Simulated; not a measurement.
# Charge transition levels of Si started on an O site in α-quartz SiO2

Supercell of 72 atoms (a = 9.902 Å, b = 9.902 Å, c = 10.886 Å, α = 90.00°, β = 90.00°, γ = 120.00°), the single k point (¼, ¼, ¼) without its symmetry partners, the program with PAW and plane waves, without spin–orbit coupling. Each charge state was relaxed with PBEsol; other functionals are single points on PBEsol atoms; where several starts ran, each row takes the lowest. The valence top and gap of the host come from its small cell on a dense mesh, with the band extrema sought between the mesh points, lined up by the mean potential. Energies hold the monopole and alignment terms (assumed dielectric constant 4.5) and put the Fermi level at the host's valence top.

PBEsol (host gap 5.72 eV):

```tsv
charge	energy less that of q = +3 (eV)	moment (μB)	nearest atoms to the placed atom or the middle of the vacant sites (Å)
+3	0.000	1.0	O 1.84, O 1.84, Si 2.45, Si 2.65
+2	0.233	0 (no spin)	O 1.80, O 1.82, Si 2.31, Si 2.37
+1	2.548	1.0	O 1.85, Si 2.28, Si 2.32, O 2.87
0	5.352	0 (no spin)	Si 2.29, Si 2.30, O 2.86, O 2.89
−1	9.516	1.0	Si 2.22, Si 2.24, Si 2.72, O 2.93
−2	15.101	0 (no spin)	Si 2.20, Si 2.21, Si 2.49, O 2.91
```

Where do the PBEsol transition levels lie? A level (q/q′) is [E(q′) − E(q)]/(q − q′).

Among the charges computed, from the valence top: (+3/+2) at 0.23 eV; (+2/+1) at 2.32 eV; (+1/0) at 2.80 eV; (0/−1) at 4.16 eV; (−1/−2) at 5.59 eV.

HSE06 (host gap 7.67 eV):

| charge | energy less that of q = +3 (eV) | moment (μB) | nearest atoms to the placed atom or the middle of the vacant sites (Å) |
| --- | --- | --- | --- |
| +3 | 0.000 | 1.0 | O 1.84, O 1.84, Si 2.45, Si 2.65 |
| +2 | 1.285 | 0 (no spin) | O 1.80, O 1.82, Si 2.31, Si 2.37 |
| +1 | 4.789 | 1.0 | O 1.85, Si 2.28, Si 2.32, O 2.87 |
| 0 | 8.910 | 0 (no spin) | Si 2.29, Si 2.30, O 2.86, O 2.89 |
| −1 | 14.330 | 1.0 | Si 2.22, Si 2.24, Si 2.72, O 2.93 |
| −2 | 21.407 | 0 (no spin) | Si 2.20, Si 2.21, Si 2.49, O 2.91 |

Where do the HSE06 transition levels lie? A level (q/q′) is [E(q′) − E(q)]/(q − q′).

Among the charges computed, from the valence top: (+3/+2) at 1.28 eV; (+2/+1) at 3.50 eV; (+1/0) at 4.12 eV; (0/−1) at 5.42 eV; (−1/−2) at 7.08 eV.

By HSE06 the formation energies against the elements at the valence top are 0.13 eV (q = +3), 1.41 eV (q = +2), 4.93 eV (q = +1), 9.05 eV (q = 0), 14.47 eV (q = −1), 21.54 eV (q = −2). Which of these states is stable with the Fermi level 3.83 eV above the valence top?

E(q) + q·E_F gives 11.62 eV (q = +3), 9.07 eV (q = +2), 8.76 eV (q = +1), 9.05 eV (q = 0), 10.64 eV (q = −1), 13.88 eV (q = −2), so q = +1.

A level within a few tenths of an eV of an edge may be shallow, or near the edge only because that functional's gap is too small. A cell of this size at one k point can't place a shallow carrier.

Each state relaxed from few starts and may have missed a lower structure; the structure can change with the charge, also beyond the atoms listed.

The alignment term reaches 0.71 eV here, and the levels are uncertain by a good part of that.

Silicon on the oxygen site is amphoteric, with donor levels near mid-gap and an acceptor level, (0/−1), higher in the gap in both functionals. The neutral geometry, with two Si–Si contacts of ordinary bond length and oxygen well outside bonding range, suggests a divalent, silylene-like centre with a lone pair and a largely empty p orbital. Removing the lone-pair electrons leaves an electron-poor silicon that draws in lattice oxygen, one at 1.85 Å in q = +1 and two at 1.80 and 1.82 Å in q = +2. These contacts are longer than a normal siloxane bond, as expected for dative bonding to oxygen already bound to the network. Added electrons probably enter the empty p orbital, and a third silicon moves closer instead.

The levels keep their normal order, so this relaxation does not produce negative-U behaviour in the computed states. However, the HSE06 window for q = +1, from 3.50 to 4.12 eV, is narrower than the largest alignment term, so a direct change from +2 to neutral can't be excluded.

Timing: 20 of the runs behind this (inputs of 2 to 72 atoms) took 2.1 s to 23 min of wall time each (median 19 s), on 2 to 8 threads of Arm Neoverse V2 (where recorded), plus one NVIDIA GB300 GPU for 15 of the runs. Among them: PBEsol single point (4 runs, 2 to 72 atoms), 2.1 to 27 s each on 7 to 8 threads, plus one NVIDIA GB300 GPU for 2 of the runs; PBEsol relaxation (5 runs, 72 atoms), 17 to 27 s each on one NVIDIA GB300 GPU, with 8 threads; HSE06 single point (10 runs, 2 to 72 atoms), 3.9 s to 23 min each on 2 to 8 threads, plus one NVIDIA GB300 GPU for 7 of the runs. Each time covers all that its run computed. Some machines were shared, and the program was a development build.
